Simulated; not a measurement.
WCl₄F₂: competing structures

These are results of an electronic-structure code, DFT PBE, scalar-relativistic, plane waves, PAW, not measurements. Settings: cutoff 420 eV, Γ-centred meshes spaced at most about 0.3 Å⁻¹ (2π included), Gaussian smearing. No spin polarisation.

Formation energies are uncorrected and refer to the elements' standard structures at the same level (Cl₂, F₂ as molecules).

Temperature and zero-point effects are left out. The comparison covers the computed candidates alone. No dispersion correction is applied, so the spacing and binding between layers, chains or molecules are poorly described (I4/mmm, P-1, P1, Imm2), and this can change margins and order among such cells. These runs have no spin–orbit coupling, which can matter for W. Kohn–Sham gaps at this level usually fall short of measured ones.

Invented guesses were relaxed alike, and ends that match in structure were merged. ΔE counts from the first row. Coordination counts Cl or F atoms around W (for each partner element, those within 1.25 times its shortest distance or 1.15 times the sum of covalent radii, where it is the nearest in units of that sum or under 1.3).

| # | reached from | type and space group | atoms | Å³/atom | coordination | ΔE (meV/atom) | gap on mesh (eV) |
| --- | --- | --- | --- | --- | --- | --- | --- |
| 1 | a cell proposed by chemical analogy | I4/mmm (No. 139) | 7 | 32.4 | W 6 | 0 | 1.70 |
| 2 | a cell proposed by chemical analogy | P-1 (No. 2) | 7 | 32.2 | W 6 | 0 | 1.82 |
| 3 | a cell proposed by chemical analogy | P1 (No. 1) | 7 | 33.0 | W 6 | 7 | 2.34 |
| 4 | a cell proposed by chemical analogy | Imm2 (No. 44) | 7 | 36.8 | W 6 | 8 | 2.22 |

The first two are tied within the noise. The first: Space group I4/mmm (No. 139), tetragonal, a = 7.420 Å, c = 8.240 Å. W is surrounded by 2 F at 1.87 Å and 4 Cl at 2.30 Å; Cl is surrounded by 1 W at 2.30 Å; around F lies 1 W at 1.87 Å. Its energy over the elements is −1.521 eV/atom. A negative formation energy is needed for stability but isn't enough: competing phases decide. An observed structure of this formula, if there is one, may be missing.

```cif
data_structure
_symmetry_space_group_name_H-M 'P 1'
_symmetry_Int_Tables_number 1
_cell_length_a 6.6709
_cell_length_b 6.6709
_cell_length_c 6.6709
_cell_angle_alpha 112.424
_cell_angle_beta 112.424
_cell_angle_gamma 103.714
_cell_volume 226.81
loop_
_atom_site_label
_atom_site_type_symbol
_atom_site_fract_x
_atom_site_fract_y
_atom_site_fract_z
_atom_site_occupancy
W1 W 0.00000 0.00000 0.00000 1
Cl1 Cl 0.78095 0.21905 0.00000 1
Cl2 Cl 0.78095 0.78095 0.56190 1
Cl3 Cl 0.21905 0.21905 0.43810 1
Cl4 Cl 0.21905 0.78095 0.00000 1
F1 F 0.77340 0.77340 0.00000 1
F2 F 0.22660 0.22660 0.00000 1
```

The second: Space group P-1 (No. 2), triclinic, a = 6.407 Å, b = 6.665 Å, c = 6.899 Å, α = 94.7°, β = 115.7°, γ = 115.7°. W has 2 F at 1.87 Å and 4 Cl at 2.30 Å; Cl on its first site is surrounded by 1 W at 2.30 Å; around Cl on its second site lies 1 W at 2.30 Å; around F lies 1 W at 1.87 Å. Counting Cl or F atoms around W, the first and the second both have W 6. Cells relaxed within their symmetry can be saddle points.
